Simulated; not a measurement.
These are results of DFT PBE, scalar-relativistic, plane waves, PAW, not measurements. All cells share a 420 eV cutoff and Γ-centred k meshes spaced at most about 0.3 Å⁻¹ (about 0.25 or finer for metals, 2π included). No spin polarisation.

Each guess is relaxed in cell and atoms at zero pressure, on a coarse mesh first where it starts far from rest and then on a converged one. The steps can't lower the symmetry of the start, but it can rise. Energies are static (0 K, no zero-point motion).

Two unrelaxed guesses for PC₄:

Guess 1.

```
P C
1.0
    -2.57455    2.57455    2.57455
     2.57455   -2.57455    2.57455
     2.57455    2.57455   -2.57455
P C
1 4
Direct
  0.00000 0.00000 0.00000
  0.00000 0.00000 0.50000
  0.50000 0.00000 0.00000
  0.50000 0.50000 0.50000
  0.00000 0.50000 0.00000
```

Guess 2.

```
P C
1.0
    -2.00410    2.00410    4.91238
     2.00410   -2.00410    4.91238
     2.00410    2.00410   -4.91238
P C
1 4
Direct
  0.00000 0.00000 0.00000
  0.25000 0.75000 0.50000
  0.75000 0.25000 0.50000
  0.38489 0.38489 0.00000
  0.61511 0.61511 0.00000
```

Question: Which guess leads to the lower structure, and by how much?

Answer: Guess 2 ends lower, by 1.16 eV/atom. Guess 1: Im-3m at 13.7 Å³/atom → Im-3m at 8.3 Å³/atom; Guess 2: I4/mmm at 15.8 Å³/atom → I4/mmm at 9.4 Å³/atom. Counting C atoms around P (those within 1.25 times the shortest such distance or 1.15 times the sum of covalent radii, 1.27 where that leaves under three), the end of guess 1 has P 8 and the end of guess 2 has P 2. The end of guess 2 holds C–C nets (shortest 1.63 Å); in the end of guess 1 the shortest C–C distance is 2.18 Å. End of guess 1. Conventional cell: a = 4.360 Å. Around P lie 8 C at 1.89 Å; around C lie 2 P at 1.89 Å and 6 C at 2.18 Å. End of guess 2. Conventional cell: a = 2.913 Å, c = 11.132 Å. P has 2 C at 2.06 Å; C on a site of symmetry -4m2 has 4 C at 1.63 Å and 4 C at 2.06 Å; C on a site of symmetry 4mm is surrounded by 4 C at 1.63 Å and 1 P at 2.06 Å.

Ends held by symmetry can be saddle points. Neither end is the lowest form computed: that has space group P6/mmm (No. 191) and lies 1.74 eV/atom below the better end. Even the lowest of the cells shown lies +1.92 eV/atom against the elements. In I4/mmm, Im-3m an odd number of electrons in the primitive cell allows no gap without spin; a larger cell or a magnetic state could open one. Some structure types and database cells were kept out of the candidates from the start, so a known form may be missing.
